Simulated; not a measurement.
Method: DFT PBE, scalar-relativistic, plane waves, PAW. Cutoff 420 eV, Γ-centred meshes of about 0.25 Å⁻¹ or finer for metals and 0.3 Å⁻¹ for insulators (2π included), Gaussian smearing. No spin polarisation.

Relaxed structures of HPbNO4, with energies over the first row. Coordination counts O atoms around H, N and Pb (those within 1.25 times the shortest such distance or 1.15 times the sum of covalent radii; a plus sign parts nearer from farther groups; the shortest distance is added where it is long for a bond).

```tsv
#	form	sites	V (Å³/atom)	coordination	ΔE (meV/atom)
1	P1	H 1a; Pb 1a; N 1a; O 1a, 1a, 1a, 1a	14.1	H 1, Pb 2+2+1, N 2	0
2	I-4	H 2d; Pb 2a; N 2b; O 8g	11.1	H 4 from 1.7 Å, Pb 8 from 2.5 Å, N 4	329
```

A further structure, relaxed alike:

```yaml
crystal:
  lattice:
    - [0.00000, 4.90379, 5.50333]
    - [2.49437, 0.00000, 5.50333]
    - [2.49437, 4.90379, 0.00000]
  atoms:
    - { symbol: H, position: [0.31147, 0.31147, 0.68853] }
    - { symbol: Pb, position: [0.97966, 0.97966, 0.02034] }
    - { symbol: N, position: [0.70076, 0.70076, 0.29923] }
    - { symbol: O, position: [0.08276, 0.56557, 0.91724] }
    - { symbol: O, position: [0.56557, 0.08276, 0.43443] }
    - { symbol: O, position: [0.76546, 0.54232, 0.45768] }
    - { symbol: O, position: [0.54232, 0.76546, 0.23453] }
```

Task: Where does it fall in the ranking, and at what energy?

Result: It falls between rows 1 and 2, 150 meV/atom above row 1, with space group Fmm2 (No. 42) and 19.2 Å³/atom. Counting O atoms around H, N and Pb, this cell has H 2, Pb 2, N 2 and row 1 has H 1, Pb 2+2+1, N 2. H has 2 O at 1.21 Å; Pb has 2 O at 2.14 Å; N is surrounded by 2 O at 1.21 Å; around O on its first site lie 1 H at 1.21 Å, 1 N at 1.87 Å and 1 Pb at 2.14 Å; 1 more site not described.

Weakly bound directions are ill-defined at this level, which has no dispersion term (Fmm2), and this can change margins and order among such cells. These runs have no spin–orbit coupling, which can matter for Pb. With hydrogen, zero-point motion can shift such differences by 10 meV/atom or more. With atoms moved at random, row 1 came back, yet its phonons dip to 15i cm⁻¹, so its stability is open. Other cells relaxed within their symmetry can be saddle points.

Wall times, where recorded: PBE cell relaxation (3 runs, 7 atoms), 39 s to 8.5 min each on one thread; PBE phonon run, 16 min on 3 threads. They ran on Intel Xeon 6975P-C (Granite Rapids). Launch command of the longest: `dft run input.yaml --threads 3 --pin off --max-ram 7680MiB --backend cpu --events-out ev --progress --plain --runs-dir out`. The times give a sense of scale, and aren't a controlled comparison. The hosts were shared with other jobs. The program was a development build.
